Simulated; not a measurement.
All numbers below come from DFT PBE, scalar-relativistic, plane waves, PAW, and for the lanthanide a 4f-in-core norm-conserving potential. Cutoff 770 eV, Γ-centred meshes of about 0.25 Å⁻¹ or finer for metals and 0.3 Å⁻¹ for insulators (2π included), Gaussian smearing. No spin polarisation.

Temperature and zero-point effects are left out.

Compare these two cells of Er4Br, each relaxed at this level.

A. Space group Cmmm (No. 65), orthorhombic, a = 7.967 Å, b = 10.583 Å, c = 3.544 Å. Around Er on a site of symmetry m2m lie 1 Br at 2.85 Å, 6 Er at 3.43–3.54 Å and 6 Er at 4.01–4.10 Å; Er on a site of symmetry 2mm is surrounded by 2 Br at 2.95 Å, 7 Er at 3.26–3.54 Å and 4 Er at 4.10 Å; Br is surrounded by 6 Er at 2.85–2.95 Å and 2 Br at 3.54 Å.

B. Space group I4/mmm (No. 139), tetragonal, a = 5.613 Å, c = 9.371 Å. Er on a site of symmetry mmm is surrounded by 2 Br at 2.81 Å, 4 Er at 3.40 Å and 8 Er at 3.94–3.97 Å; Er on a site of symmetry 4mm has 1 Br at 2.77 Å, 4 Er at 3.40 Å and 9 Er at 3.84–4.06 Å; Br is surrounded by 6 Er at 2.77–2.81 Å.

Task: Which would you expect to be lower, and how large is the difference?

Result: A is lower, by 68 meV/atom. A has space group Cmmm (No. 65), 29.9 Å³/atom and no gap on its mesh; B has space group I4/mmm (No. 139), 29.5 Å³/atom and no gap. Both come from trial cells of a structure search.

Cells relaxed within their symmetry can be saddle points.

The lanthanide is trivalent by construction, without f bands, f moments or other valences.

Wall-clock times, where recorded: PBE cell relaxation (2 runs, 5 atoms), 5.2 to 5.5 min each on one thread; PBE phonon run, 16 min on 3 threads. They ran on Intel Xeon Platinum 8259CL (Skylake/Cascade Lake). The times give a sense of scale, and aren't a controlled comparison. The hosts were shared, so the times are rough. The program was a development build.
